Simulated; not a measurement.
Cu Kα1 powder pattern (kinematic, no thermal factors).
2θ (°) (relative intensity): 10.04 (3), 14.24 (1), 17.46 (2), 22.55 (1), 24.75 (100), 24.77 (100), 26.77 (1), 28.65 (29), 28.71 (14), 40.94 (21), 40.98 (21), 41.01 (82), 48.44 (32), 48.47 (32), 48.53 (16), 48.54 (16), 50.77 (6), 50.80 (6), 59.32 (14), 59.46 (7), 65.24 (6), 65.30 (6), 65.33 (13), 65.35 (13), 67.15 (2), 67.21 (2), 67.21 (5), 67.31 (5), 74.61 (14), 74.67 (14), 74.72 (7), 74.75 (7), 79.99 (7), 80.03 (7), 80.04 (4), 80.10 (4), 80.19 (4), 80.20 (4), 88.77 (2), 88.87 (2), 88.94 (9)

The pattern is computed from a structure relaxed with the program, DFT PBE, scalar-relativistic, plane waves, PAW. No spin polarisation. Its elements are Al, Ga, Sb.

Task: Give the structure.

Result: Al₃GaSb₄.
Space group Pmm2 (No. 25). a = 4.405 Å, b = 8.802 Å, c = 6.213 Å, α = 90.00°, β = 90.00°, γ = 90.00°
| atom | site | symmetry | x | y | z |
| --- | --- | --- | --- | --- | --- |
| Al | 2h | m.. | 0.5000 | 0.2496 | 0.4999 |
| Al | 1b | mm2 | 0.0000 | 0.5000 | 0.9996 |
| Ga | 1a | mm2 | 0.0000 | 0.0000 | 0.0001 |
| Sb | 2g | m.. | 0.0000 | 0.2498 | 0.2501 |
| Sb | 1d | mm2 | 0.5000 | 0.5000 | 0.7497 |
| Sb | 1c | mm2 | 0.5000 | 0.0000 | 0.7505 |

A pattern alone doesn't exclude other cells with like lines; this is the one computed.

The cell was found from a structure generator's guess, not taken from experiment.

Wall times with 8 atoms in the input, where recorded: PBE cell relaxation, 7.2 min; PBE single point, 13 min. They ran on one thread of Intel Xeon at 2.5 GHz (Skylake/Cascade Lake). Launch command: `dft run input.yaml --threads 1 --pin off --max-ram 2560MiB --backend cpu --events-out ev --progress --plain --runs-dir out`. Each time covers all that its run computed. The hosts were shared, and the program was a development build.
